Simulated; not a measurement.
Start of a relaxation of LuAl₃N₄:

```
Lu Al N
1.0
     6.65000    0.00000    0.00000
    -3.32500    5.75907    0.00000
     0.00000    0.00000    5.50000
Lu Al N
2 6 8
Direct
  0.66667 0.33333 0.50000
  0.33333 0.66667 0.00000
  0.33400 0.16700 0.00000
  0.83300 0.16700 0.00000
  0.83300 0.66600 0.00000
  0.16700 0.33400 0.50000
  0.16700 0.83300 0.50000
  0.66600 0.83300 0.50000
  0.35000 0.17500 0.36500
  0.82500 0.17500 0.36500
  0.82500 0.65000 0.36500
  0.66667 0.33333 0.89500
  0.17500 0.35000 0.86500
  0.17500 0.82500 0.86500
  0.65000 0.82500 0.86500
  0.33333 0.66667 0.39500
```

The calculation used DFT PBE, scalar-relativistic, plane waves, PAW. Cutoff 420 eV, Gaussian smearing, Γ-centred meshes. Cell and atoms relax first on a coarse mesh, the cell is then made exact in the group found at 0.06 to 0.08 Å, and last on a converged mesh; the steps can't lower the symmetry of their start. No spin polarisation.

A guess keeps its type if space group and coordination stay and the shape of the cell changes little (axis ratios within about 15 %, angles within 6°); the volume may change.

Question: Does it keep its structure type, or change into something else?

Answer: It keeps its type. The symmetry stays P6_3mc (No. 186). The volume per atom shrinks by 8.3 %, from 13.2 to 12.1 Å³. The shortest distance goes from 1.97 Å (Lu–N) to 1.90 Å (Al–N). The ratio c/a of the conventional cell changes by a factor of 0.94. Counting neighbours within 15 % of an atom's shortest distance, the start has Al 4, Lu 4, N 4 and the end Al 4, Lu 4, N 4.

The last run used a 6×6×6 mesh for its 16-atom cell and Gaussian smearing of 0.02 eV. A structure relaxed within its symmetry needn't be a true minimum. Another cell of the same search, in Pmn2_1, lies 28 meV/atom lower, so this cell isn't the stable form at this level.

Cost: 3 of the runs behind this (PBE cell relaxation; inputs of 16 atoms) took 57 s to 10 min of wall time each, on one thread of Intel Xeon at 2.5 GHz (Skylake/Cascade Lake). Launch command: `dft run input.yaml --threads 1 --pin off --max-ram 2560MiB --backend cpu --events-out ev --progress --plain --runs-dir out`. The hosts were shared, and the program was a development build.
